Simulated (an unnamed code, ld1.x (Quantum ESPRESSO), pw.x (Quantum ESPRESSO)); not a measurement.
zinc (Zn): does the ultrasoft potential hold in the solid?

* Element: zinc (Zn)
* Generator: ld1.x (Quantum ESPRESSO) 7.5
* Type: ultrasoft
* Functional: PBE
* Relativity: scalar-relativistic
* Frozen core: [Ne]
* Valence charge: 20
* Reference configuration: 3s2 3p6 3d10 4s1 4p0 (charge +1)
* Partial waves: 3s (bound): rcut 0.90, rcutus 1.05 bohr; 4s (bound): rcut 0.90, rcutus 1.05 bohr; 3p (bound): rcut 1.00, rcutus 1.30 bohr; 4p (bound, empty): rcut 1.00, rcutus 1.30 bohr; 3d (bound): rcut 1.45, rcutus 1.55 bohr; 3d channel at -1.27 Ry: rcut 1.45, rcutus 1.55 bohr
* Local potential: all-electron potential smoothed inside 1.30 bohr (lloc = -1)
* Core correction: Bessel-smoothed model core inside 0.85 bohr
* Augmentation charge: PSQ, inside the norm-conserving radii

Crystal test: fcc Zn in pw.x 7.5, no spin, 14³ k-points, Fermi–Dirac smearing 0.01 Ry, cutoffs 135/900 Ry. The lattice is a test structure that the element need not adopt, and mesh and smearing are coarse.

pw.x input:

```
&control
  calculation='scf', prefix='x', pseudo_dir='./', outdir='./tmp', tstress=.true., disk_io='low'
/
&system
  ibrav=0, nat=1, ntyp=1, ecutwfc=135, ecutrho=900, nbnd=18,
  occupations='smearing', smearing='fd', degauss=0.01
/
&electrons
  conv_thr=1e-09, mixing_beta=0.4, electron_maxstep=70
/
ATOMIC_SPECIES
Zn 1.0 Zn.UPF
CELL_PARAMETERS angstrom
  0.00000000 1.96786132 1.96786132
  1.96786132 0.00000000 1.96786132
  1.96786132 1.96786132 0.00000000
ATOMIC_POSITIONS crystal
Zn 0.0000 0.0000 0.0000
K_POINTS automatic
14 14 14 0 0 0
```

```bash
pw.x < Zn.scf.in > Zn.scf.out
```

Task: How does the run end?

Result: Failed: no self-consistency to 1e-9 Ry within 70 iterations. Atomic configuration tests: 1 of 7 tests not solved or not reliable. The log shows:

```
     number of Kohn-Sham states=           18
     kinetic-energy cutoff     =     135.0000  Ry
     charge density cutoff     =     900.0000  Ry
     scf convergence threshold =      1.0E-09
     Exchange-correlation= PBE
     number of k points=   104  Fermi-Dirac smearing, width (Ry)=  0.0100
     iteration #  1     ecut=   135.00 Ry     beta= 0.40
     negative rho (up, down):  2.000E+01 0.000E+00
     total energy              =    3113.49024622 Ry
     estimated scf accuracy    <    5595.09890147 Ry
     iteration #  2     ecut=   135.00 Ry     beta= 0.40
     negative rho (up, down):  1.181E+01 0.000E+00
     total energy              =   -1060.82925388 Ry
     estimated scf accuracy    <    1344.34896574 Ry
     iteration #  3     ecut=   135.00 Ry     beta= 0.40
     total energy              =    -345.39145710 Ry
     estimated scf accuracy    <     711.98788421 Ry
     iteration #  4     ecut=   135.00 Ry     beta= 0.40
     negative rho (up, down):  5.984E-04 0.000E+00
     total energy              =   -2270.61800742 Ry
     estimated scf accuracy    <   56515.95914133 Ry
     [... 62 iterations left out ...]
     iteration # 67     ecut=   135.00 Ry     beta= 0.40
     negative rho (up, down):  8.802E-01 0.000E+00
     total energy              =    -487.35303029 Ry
     estimated scf accuracy    <     118.21488455 Ry
     iteration # 68     ecut=   135.00 Ry     beta= 0.40
     negative rho (up, down):  7.861E-01 0.000E+00
     total energy              =    -483.55741655 Ry
     estimated scf accuracy    <      98.24234421 Ry
     iteration # 69     ecut=   135.00 Ry     beta= 0.40
     negative rho (up, down):  1.093E+00 0.000E+00
     total energy              =    -493.75004846 Ry
     estimated scf accuracy    <      81.65172069 Ry
     iteration # 70     ecut=   135.00 Ry     beta= 0.40
     negative rho (up, down):  4.956E-01 0.000E+00
     total energy              =    -415.79319449 Ry
     estimated scf accuracy    <     115.81031082 Ry
     convergence NOT achieved after  70 iterations: stopping
```
